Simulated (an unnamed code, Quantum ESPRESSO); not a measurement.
# Charging blue phosphorene, 1 layer, part 4 of 5

How does the Fermi level of blue phosphorene, 1 layer move as charge is added against a counter-electrode?

Quantum ESPRESSO 7.5; plane-wave DFT, PBE, PseudoDojo norm-conserving pseudopotentials; geometry by the unnamed code with PAW datasets.

So far. Step 8 (SCF with pw.x: charge 0.0559 e): The electrode's potential over the Fermi level goes from 9.140 to 12.293 eV, the far face's from 5.993 to 5.972 eV. Step 8 (SCF with pw.x: charge 0.0559 e): Gauss's law asks for a slope of 180.95 q/A = 1.086 eV/Å in the gap; the run gives 1.088.

## 10. Self-consistent run: between two electrodes with a field of -0.004 Ry/bohr

bc2 puts electrodes at both ends of the cell; esm_efield times the cell length sets the bias between them, and the slab stays neutral.

bc2.in

```
&control
  prefix = 'bc2'
  outdir = './out'
  pseudo_dir = './pseudo'
  calculation = 'scf'
  tprnfor = .true.
/
&system
  ibrav = 0
  nat = 2
  ntyp = 1
  ecutwfc = 36
  ecutrho = 144
  occupations = 'smearing'
  smearing = 'fd'
  degauss = 0.004
  assume_isolated = 'esm'
  esm_bc = 'bc2'
  esm_efield = -0.004
/
&electrons
  conv_thr = 1e-07
  mixing_beta = 0.4
  electron_maxstep = 120
  mixing_mode = 'local-TF'
/
ATOMIC_SPECIES
  P   30.9738  P.dojo-sr-pbe-0.4.1-standard.upf
CELL_PARAMETERS angstrom
  3.27955814815376 0.00000000000000 0.00000000000000
  -1.63977907407688 2.84018066948940 0.00000000000000
  0.00000000000000 0.00000000000000 17.24000000000000
ATOMIC_POSITIONS crystal
  P   0.666666666667 0.333333333333 -0.036018523074
  P   0.333333333333 0.666666666667 0.036018523074
K_POINTS automatic
  30 30 1 0 0 0
```

Launch:

```
$ OMP_NUM_THREADS=1 mpirun -n 2 pw.x -nk 2 -in bc2.in > bc2.out
```

What it wrote:

```text
[banner, memory and clock lines left out]
Program PWSCF v.7.5 starts
[citation notice left out]

[...]
Message from routine setup:
[...]
bravais-lattice index     =            0
     lattice parameter (alat)  =       6.1975  a.u.
     unit-cell volume          =    1083.6653 (a.u.)^3
     number of atoms/cell      =            2
     number of atomic types    =            1
     number of electrons       =        10.00
     number of Kohn-Sham states=            9
     kinetic-energy cutoff     =      36.0000  Ry
     charge density cutoff     =     144.0000  Ry
     scf convergence threshold =      1.0E-07
     mixing beta               =       0.4000
     number of iterations used =            8  local-TF  mixing
     Exchange-correlation= PBE
                           (   1   4   3   4   0   0   0)

     Effective Screening Medium Method
     Boundary Conditions: Metal-Slab-Metal
     total charge in unit cell        =   0.0000
     field strength                   =  -0.0040 Ry/a.u.
     grid points for fit at edges     =        4

[...]
PseudoPot. # 1 for P  read from file:
     ./pseudo/P.dojo-sr-pbe-0.4.1-standard.upf
     Pseudo is Norm-conserving + core correction, Zval =  5.0
     Generated using ONCVPSP code by D. R. Hamann
     Using radial grid of 1298 points,  6 beta functions with:
                l(1) =   0
                l(2) =   0
                l(3) =   1
                l(4) =   1
                l(5) =   2
                l(6) =   2

     atomic species   valence    mass     pseudopotential
     P                 5.00    30.97380     P ( 1.00)

      6 Sym. Ops. (no inversion) found

[...]
number of k points=    91  Fermi-Dirac smearing, width (Ry)=  0.0040
[...]
Dense  grid:    31667 G-vectors     FFT dimensions: (  24,  24, 125)

     Initial potential from superposition of free atoms

     starting charge       9.9997, renormalised to      10.0000

     negative rho (up, down):  1.226E-04 0.000E+00
     Starting wfcs are    8 randomized atomic wfcs +    1 random wfcs

     Self-consistent Calculation

     iteration #  1     ecut=    36.00 Ry     beta= 0.40
     Davidson diagonalization with overlap
     ethr =  1.00E-02,  avg # of iterations = 10.5

     Threshold (ethr) on eigenvalues was too large:
     Diagonalizing with lowered threshold

     Davidson diagonalization with overlap
     c_bands:  1 eigenvalues not converged
     ethr =  3.42E-04,  avg # of iterations = 10.7

     negative rho (up, down):  2.876E-06 0.000E+00

     total energy              =     -27.69642261 Ry
     estimated scf accuracy    <       0.03280005 Ry

     iteration #  2     ecut=    36.00 Ry     beta= 0.40
[...]
total energy              =     -27.69268873 Ry
     estimated scf accuracy    <       0.01738070 Ry

     iteration #  3     ecut=    36.00 Ry     beta= 0.40
[...]
total energy              =     -27.69525035 Ry
     estimated scf accuracy    <       0.00083064 Ry

     iteration #  4     ecut=    36.00 Ry     beta= 0.40
[...]
c_bands:  1 eigenvalues not converged
     c_bands:  1 eigenvalues not converged
     c_bands:  1 eigenvalues not converged
     c_bands:  1 eigenvalues not converged
     c_bands:  1 eigenvalues not converged
     c_bands:  4 eigenvalues not converged
     c_bands:  2 eigenvalues not converged
     c_bands:  1 eigenvalues not converged
     c_bands:  1 eigenvalues not converged
     c_bands:  1 eigenvalues not converged
     c_bands:  1 eigenvalues not converged
     c_bands:  1 eigenvalues not converged
     c_bands:  1 eigenvalues not converged
     c_bands:  1 eigenvalues not converged
     c_bands:  1 eigenvalues not converged
     c_bands:  2 eigenvalues not converged
     c_bands:  4 eigenvalues not converged
     c_bands:  2 eigenvalues not converged
     c_bands:  2 eigenvalues not converged
     c_bands:  1 eigenvalues not converged
     c_bands:  1 eigenvalues not converged
     c_bands:  1 eigenvalues not converged
     c_bands:  1 eigenvalues not converged
     c_bands:  1 eigenvalues not converged
     c_bands:  1 eigenvalues not converged
     c_bands:  1 eigenvalues not converged
     c_bands:  2 eigenvalues not converged
     c_bands:  2 eigenvalues not converged
     c_bands:  2 eigenvalues not converged
     c_bands:  4 eigenvalues not converged
     c_bands:  1 eigenvalues not converged
     c_bands:  1 eigenvalues not converged
     c_bands:  1 eigenvalues not converged
     c_bands:  2 eigenvalues not converged
     c_bands:  2 eigenvalues not converged
     c_bands:  2 eigenvalues not converged
[...]
total energy              =     -27.69704407 Ry
     estimated scf accuracy    <       0.00044345 Ry

     iteration #  5     ecut=    36.00 Ry     beta= 0.40
[...]
c_bands:  1 eigenvalues not converged
     c_bands:  1 eigenvalues not converged
     c_bands:  1 eigenvalues not converged
     c_bands:  2 eigenvalues not converged
     c_bands:  2 eigenvalues not converged
     c_bands:  1 eigenvalues not converged
     c_bands:  1 eigenvalues not converged
     c_bands:  1 eigenvalues not converged
     c_bands:  1 eigenvalues not converged
     c_bands:  1 eigenvalues not converged
     c_bands:  1 eigenvalues not converged
     c_bands:  1 eigenvalues not converged
     c_bands:  2 eigenvalues not converged
     c_bands:  2 eigenvalues not converged
     c_bands:  1 eigenvalues not converged
     c_bands:  1 eigenvalues not converged
     c_bands:  1 eigenvalues not converged
     c_bands:  1 eigenvalues not converged
     c_bands:  1 eigenvalues not converged
     c_bands:  2 eigenvalues not converged
     c_bands:  1 eigenvalues not converged
     c_bands:  1 eigenvalues not converged
     c_bands:  1 eigenvalues not converged
     c_bands:  1 eigenvalues not converged
     c_bands:  1 eigenvalues not converged
     c_bands:  2 eigenvalues not converged
     c_bands:  2 eigenvalues not converged
     c_bands:  2 eigenvalues not converged
[...]
total energy              =     -27.69695998 Ry
     estimated scf accuracy    <       0.00028665 Ry

     iteration #  6     ecut=    36.00 Ry     beta= 0.40
[...]
c_bands:  2 eigenvalues not converged
     c_bands:  2 eigenvalues not converged
     c_bands:  1 eigenvalues not converged
     c_bands:  1 eigenvalues not converged
     c_bands:  2 eigenvalues not converged
     c_bands:  2 eigenvalues not converged
     c_bands:  1 eigenvalues not converged
     c_bands:  1 eigenvalues not converged
     c_bands:  1 eigenvalues not converged
     c_bands:  1 eigenvalues not converged
     c_bands:  1 eigenvalues not converged
     c_bands:  2 eigenvalues not converged
     c_bands:  1 eigenvalues not converged
[...]
total energy              =     -27.69706161 Ry
     estimated scf accuracy    <       0.00007511 Ry

[...]
iteration # 11     ecut=    36.00 Ry     beta= 0.40
[...]
negative rho (up, down):  2.309E-05 0.000E+00

[...]
total energy              =     -27.69698860 Ry
     estimated scf accuracy    <       0.00000028 Ry

     iteration # 12     ecut=    36.00 Ry     beta= 0.40
[...]
c_bands:  1 eigenvalues not converged
     c_bands:  1 eigenvalues not converged
     c_bands:  1 eigenvalues not converged
     c_bands:  1 eigenvalues not converged
[...]
negative rho (up, down):  3.559E-06 0.000E+00

[...]
total energy              =     -27.69698319 Ry
     estimated scf accuracy    <       0.00000027 Ry

     iteration # 13     ecut=    36.00 Ry     beta= 0.40
[...]
negative rho (up, down):  1.296E-05 0.000E+00

[...]
total energy              =     -27.69698090 Ry
     estimated scf accuracy    <       0.00000058 Ry

     iteration # 14     ecut=    36.00 Ry     beta= 0.40
[...]
End of self-consistent calculation

          k = 0.0000 0.0000 0.0000 (  3909 PWs)   bands (ev):

   -21.1668 -13.4546  -7.4548  -7.1757  -7.1757  -3.2930  -3.1522  -3.1520
    -1.7972

          k = 0.0000 0.0385 0.0000 (  3921 PWs)   bands (ev):

   -21.1488 -13.4423  -7.4441  -7.3449  -7.2189  -3.2384  -3.0969  -3.0931
    -1.7775

[...]
the Fermi energy is    -6.0512 ev

!    total energy              =     -27.69698267 Ry
     estimated scf accuracy    <       0.00000009 Ry
     smearing contrib. (-TS)   =      -0.00000000 Ry
     internal energy E=F+TS    =     -27.69698267 Ry

     The total energy is F=E-TS. E is the sum of the following terms:
     one-electron contribution =    -540.58628487 Ry
     hartree contribution      =     270.20456010 Ry
     xc contribution           =      -8.13807441 Ry
     ewald contribution        =     250.82281650 Ry

     convergence has been achieved in  14 iterations

     Forces acting on atoms (cartesian axes, Ry/au):

     atom    1 type  1   force =     0.00000000    0.00000000   -0.00046454
     atom    2 type  1   force =     0.00000000    0.00000000    0.00052359

     Total force =     0.000700     Total SCF correction =     0.000445
     SCF correction compared to forces is large: reduce conv_thr to get better values

[...]
```

Read from the output:

* Fermi energy: -6.051 eV
* slope of the potential below: 0.1313 eV/Å
* vacuum line at the lower end of the cell, over the Fermi level: 4.278 eV
* slope of the potential above: 0.1314 eV/Å
* vacuum line at the upper end of the cell, over the Fermi level: 6.051 eV

Electrostatic potential energy of an electron; zero at the Fermi level, which the smearing puts inside the gap. The potential energy, planar mean by z:

```
z (Å)  potential energy, planar mean (eV)
 -8.5                                4.29
 -8.0                                4.36
 -7.5                                4.43
 -7.0                                4.49
 -6.5                                4.56
 -6.0                                4.62
 -5.5                                4.69
 -5.0                                4.75
 -4.5                                4.82
 -4.0                                4.88
 -3.5                                4.93
 -3.0                                4.95
 -2.5                                4.84
 -2.0                                4.15
 -1.5                                1.22
 -1.0                               -7.94
 -0.5                               -13.2
  0.0                               -9.21
  0.5                               -13.2
  1.0                               -7.93
  1.5                                1.25
  2.0                                4.25
  2.5                                5.03
  3.0                                5.26
  3.5                                5.37
  4.0                                5.44
  4.5                                5.51
  5.0                                5.58
  5.5                                5.64
  6.0                                5.71
  6.5                                5.77
  7.0                                5.84
  7.5                                5.90
  8.0                                5.97
  8.5                                6.04
```

The set field of -0.103 V/Å over 17.2 Å is a bias of 1.77 V; the two ends of the cell differ by 1.77 eV. The slope in the vacuum is 0.131 eV/Å in size, more than the set field, because the slab carries little of the drop.

## 11. Ground state, with K_POINTS = [15, 15, 1], ecutwfc = 29 and ecutrho = 116

How much does a setting matter? One run is repeated with a change.

q3.w0.in

```
&control
  prefix = 'q3.w0'
  outdir = './out'
  pseudo_dir = './pseudo'
  calculation = 'scf'
  tprnfor = .true.
/
&system
  ibrav = 0
  nat = 2
  ntyp = 1
  ecutwfc = 29
  ecutrho = 116
  occupations = 'smearing'
  smearing = 'fd'
  degauss = 0.004
  assume_isolated = 'esm'
  esm_bc = 'bc3'
  tot_charge = 0.014
/
&electrons
  conv_thr = 1e-08
  mixing_beta = 0.4
  electron_maxstep = 120
  mixing_mode = 'local-TF'
/
ATOMIC_SPECIES
  P   30.9738  P.dojo-sr-pbe-0.4.1-standard.upf
CELL_PARAMETERS angstrom
  3.27955814815376 0.00000000000000 0.00000000000000
  -1.63977907407688 2.84018066948940 0.00000000000000
  0.00000000000000 0.00000000000000 17.24000000000000
ATOMIC_POSITIONS crystal
  P   0.666666666667 0.333333333333 0.021986117297
  P   0.333333333333 0.666666666667 0.094023163445
K_POINTS automatic
  15 15 1 0 0 0
```

Launch:

```
$ OMP_NUM_THREADS=1 mpirun -n 2 pw.x -nk 2 -in q3.w0.in > q3.w0.out
```

What it wrote:

```text
[banner, memory and clock lines left out]
Program PWSCF v.7.5 starts
[citation notice left out]

[...]
Message from routine setup:
[...]
bravais-lattice index     =            0
     lattice parameter (alat)  =       6.1975  a.u.
     unit-cell volume          =    1083.6653 (a.u.)^3
     number of atoms/cell      =            2
     number of atomic types    =            1
     number of electrons       =         9.99
     number of Kohn-Sham states=            9
     kinetic-energy cutoff     =      29.0000  Ry
     charge density cutoff     =     116.0000  Ry
     scf convergence threshold =      1.0E-08
     mixing beta               =       0.4000
     number of iterations used =            8  local-TF  mixing
     Exchange-correlation= PBE
                           (   1   4   3   4   0   0   0)

     Effective Screening Medium Method
     Boundary Conditions: Vacuum-Slab-Metal
     total charge in unit cell        =   0.0140
     grid points for fit at edges     =        4

[...]
PseudoPot. # 1 for P  read from file:
     ./pseudo/P.dojo-sr-pbe-0.4.1-standard.upf
     Pseudo is Norm-conserving + core correction, Zval =  5.0
     Generated using ONCVPSP code by D. R. Hamann
     Using radial grid of 1298 points,  6 beta functions with:
                l(1) =   0
                l(2) =   0
                l(3) =   1
                l(4) =   1
                l(5) =   2
                l(6) =   2

     atomic species   valence    mass     pseudopotential
     P                 5.00    30.97380     P ( 1.00)

      6 Sym. Ops. (no inversion) found

[...]
number of k points=    27  Fermi-Dirac smearing, width (Ry)=  0.0040
[...]
Dense  grid:    22935 G-vectors     FFT dimensions: (  24,  24, 120)

     Initial potential from superposition of free atoms

     starting charge       9.9997, renormalised to       9.9860

     negative rho (up, down):  6.585E-05 0.000E+00
     Starting wfcs are    8 randomized atomic wfcs +    1 random wfcs

     Self-consistent Calculation

     iteration #  1     ecut=    29.00 Ry     beta= 0.40
     Davidson diagonalization with overlap
     ethr =  1.00E-02,  avg # of iterations = 10.1

     Threshold (ethr) on eigenvalues was too large:
     Diagonalizing with lowered threshold

     Davidson diagonalization with overlap
     c_bands:  1 eigenvalues not converged
     ethr =  3.51E-04,  avg # of iterations =  9.8

     negative rho (up, down):  8.897E-08 0.000E+00

     total energy              =     -27.68859828 Ry
     estimated scf accuracy    <       0.03446356 Ry

     iteration #  2     ecut=    29.00 Ry     beta= 0.40
[...]
total energy              =     -27.68481487 Ry
     estimated scf accuracy    <       0.01809358 Ry

     iteration #  3     ecut=    29.00 Ry     beta= 0.40
[...]
total energy              =     -27.68697326 Ry
     estimated scf accuracy    <       0.00101318 Ry

     iteration #  4     ecut=    29.00 Ry     beta= 0.40
[...]
c_bands:  1 eigenvalues not converged
     c_bands:  1 eigenvalues not converged
     c_bands:  1 eigenvalues not converged
     c_bands:  2 eigenvalues not converged
     c_bands:  1 eigenvalues not converged
     c_bands:  1 eigenvalues not converged
     c_bands:  1 eigenvalues not converged
     c_bands:  5 eigenvalues not converged
     c_bands:  2 eigenvalues not converged
     c_bands:  1 eigenvalues not converged
     c_bands:  1 eigenvalues not converged
[...]
total energy              =     -27.68956834 Ry
     estimated scf accuracy    <       0.00064023 Ry

     iteration #  5     ecut=    29.00 Ry     beta= 0.40
[...]
c_bands:  1 eigenvalues not converged
     c_bands:  1 eigenvalues not converged
     c_bands:  1 eigenvalues not converged
     c_bands:  1 eigenvalues not converged
     c_bands:  1 eigenvalues not converged
     c_bands:  1 eigenvalues not converged
     c_bands:  1 eigenvalues not converged
[...]
total energy              =     -27.68938699 Ry
     estimated scf accuracy    <       0.00058166 Ry

     iteration #  6     ecut=    29.00 Ry     beta= 0.40
[...]
total energy              =     -27.68931612 Ry
     estimated scf accuracy    <       0.00022202 Ry

[...]
iteration # 17     ecut=    29.00 Ry     beta= 0.40
[...]
total energy              =     -27.68910932 Ry
     estimated scf accuracy    <       0.00000007 Ry

     iteration # 18     ecut=    29.00 Ry     beta= 0.40
[...]
total energy              =     -27.68910384 Ry
     estimated scf accuracy    <       0.00000009 Ry

     iteration # 19     ecut=    29.00 Ry     beta= 0.40
[...]
negative rho (up, down):  1.334E-06 0.000E+00

[...]
total energy              =     -27.68910596 Ry
     estimated scf accuracy    <       0.00000002 Ry

     iteration # 20     ecut=    29.00 Ry     beta= 0.40
[...]
End of self-consistent calculation

          k = 0.0000 0.0000 0.0000 (  2863 PWs)   bands (ev):

   -21.8351 -14.1131  -8.0973  -7.8428  -7.8428  -3.9540  -3.8143  -3.8143
    -2.2105

          k = 0.0000 0.0770 0.0000 (  2859 PWs)   bands (ev):

   -21.7635 -14.0652  -8.4481  -8.0554  -8.0071  -4.0330  -3.6050  -3.3476
    -2.1241

[...]
the Fermi energy is    -7.5518 ev

!    total energy              =     -27.68910300 Ry
     estimated scf accuracy    <          8.8E-09 Ry
     smearing contrib. (-TS)   =      -0.00025970 Ry
     internal energy E=F+TS    =     -27.68884330 Ry

     The total energy is F=E-TS. E is the sum of the following terms:
     one-electron contribution =   -1011.40537757 Ry
     hartree contribution      =     505.36858922 Ry
     xc contribution           =      -8.13089309 Ry
     ewald contribution        =     486.47883814 Ry

     convergence has been achieved in  20 iterations

     Forces acting on atoms (cartesian axes, Ry/au):

     atom    1 type  1   force =     0.00000000    0.00000000   -0.00023119
     atom    2 type  1   force =    -0.00000000   -0.00000000    0.00027180

     Total force =     0.000357     Total SCF correction =     0.000096
     SCF correction compared to forces is large: reduce conv_thr to get better values

[...]
```

The changed values were drawn from a wide range, not chosen for quality; the comparison shows what they did here together.

Beside the run it was changed from:

```
                                                           quantity  this run  unchanged run  difference
vacuum line at the upper end of the cell, over the Fermi level (eV)     7.551          7.551      3.8e-4
vacuum line at the lower end of the cell, over the Fermi level (eV)     5.983          5.981      0.0017
                                                     SCF iterations        20             17
```

This run starts from superposed atoms, the unchanged one from a saved density, so their iteration counts don't compare.

Levels move by up to 2 meV, which is small.

(Part 4 of 5 ends here.)

[Logs are printed without paths, hosts, clocks, repeated set-up lines and the standing remarks that a program may print on its own settings, such as how far it seeks lower states.]

[Hosts, paths, dates, database ids (printed as entryN), source tags and the programs' standing remarks are cut or masked in the printed files.]

[Maps of the electrostatic potential energy from the unnamed code leave out the sawtooth potential of an applied field or a dipole correction, so their vacuum need not be flat; planar profiles and work functions include it.]
